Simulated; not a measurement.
**ThPt2Si2 (ThCr2Si2 type): zero-pressure volume and bulk modulus with revPBE + D3(BJ)**

One table from this session's results is given with a row withheld; the runs are named, their logs left out.

Program: an electronic-structure code. Level of theory: DFT revPBE + D3(BJ), scalar-relativistic, plane waves, PAW. These are calculated values, not measurements.

7 further runs of the same task are left out: 7 set aside as unsound or not needed.

## Starting point

It takes space group I4/mmm (No. 139, tetragonal). The conventional cell has a = 4.224 Å, b = 4.224 Å, c = 9.931 Å, α = 90.00°, β = 90.00°, γ = 90.00°. Around Th (site symmetry 4/mmm) lie 8 Si at 3.21 Å and 8 Pt at 3.26 Å. Pt (site symmetry -4m2) has 4 Si at 2.48 Å as nearest neighbours. Around Si (site symmetry 4mm) lie 1 Si at 2.35 Å and 4 Pt at 2.48 Å and 4 Th at 3.21 Å.

As a file:

```xyz
5
Lattice="-2.1118 2.1118 4.9653 2.1118 -2.1118 4.9653 2.1118 2.1118 -4.9653" Properties=species:S:1:pos:R:3 pbc="T T T"
Th    0.0000    0.0000    0.0000
Pt    0.0000    2.1118    2.4827
Pt    2.1118    0.0000    2.4827
Si    0.0000    0.0000    3.7888
Si    0.0000    0.0000    6.1418
```

At PBE, an earlier run found 4.10 GPa for this cell of 17.716 Å³/atom (8×8×8 mesh), no gap. The cell is compressed at this level.

The first run:

input.yaml

```yaml
crystal:
  lattice:
    - [-2.1118261684, 2.1118261684, 4.9653182904]
    - [2.1118261684, -2.1118261684, 4.9653182904]
    - [2.1118261684, 2.1118261684, -4.9653182904]
  atoms:
    - { symbol: Th, position: [0.0, 0.0, 0.0] }
    - { symbol: Pt, position: [0.75, 0.25, 0.5] }
    - { symbol: Pt, position: [0.25, 0.75, 0.5] }
    - { symbol: Si, position: [0.3815277143, 0.3815277143, 0.0] }
    - { symbol: Si, position: [0.6184722857, 0.6184722857, 0.0] }
basis:
  ecutwfc: 420
  ecutrho_ratio: 4
kpoints:
  mp_grid: { grid: [8, 8, 8] }
hamiltonian:
  xc: revpbe
  dispersion: d3bj
scf:
  occupations: { method: gaussian, width: 0.05 }
output:
  forces: true
  stress: true
  eigenvalues: true
relax:
  f_tol: 0.02
  max_steps: 40
  cell: { stress_tol: 0.2, fix: [volume] }
```

Launch:

```sh
$ dft run input.yaml --threads 8 --pin off --max-ram 12288MiB --backend cpu --events-out ev --progress --plain --runs-dir out
```

Among the steps run: At the given cell; Stepping to 17.224 Å³/atom; Stepping to 17.282 Å³/atom; Volume × 0.98 of the new zero; Volume × 1.02 of the new zero; Volume × 1.04 of the new zero; Volume × 1.06 of the new zero.

One table of the session follows, with a row left open; its other results are not shown here.

It belongs to the step «Energy and pressure against volume». 

| volume (Å³/atom) | energy (meV/atom) | pressure (GPa) |
| --- | --- | --- |
| 16.937 | 3.97 | 3.70 |
| 17.282 | 0.00 | 0.01 |
| 17.628 | 3.57 | -3.36 |
| 17.974 | ? | ? |
| 18.319 | 31.18 | -9.12 |

**Question.** Estimate the row for volume (Å³/atom) = 17.974.

Worked estimate for «energy (meV/atom)». A straight line through the neighbours (17.628, 3.57) and (18.319, 31.18) gives 3.57 + (31.18 − 3.57) × (17.974 − 17.628) / (18.319 − 17.628) = 17.39; a parabola fitted to 3 rows on both sides gives 13.98.

The run gave: energy (meV/atom): 14.19; pressure (GPa): -6.44. In «energy (meV/atom)» the line misses by +3.20 and the parabola by -0.21.

Run times: 8 of the runs behind this (inputs of 5 atoms) needed 5.4 to 10 s of wall time each (median 6.8 s), on 8 threads of Arm Neoverse V1. Among them: PBE fixed-volume relaxation, 10 s. The hosts were shared, and the program was a development build.
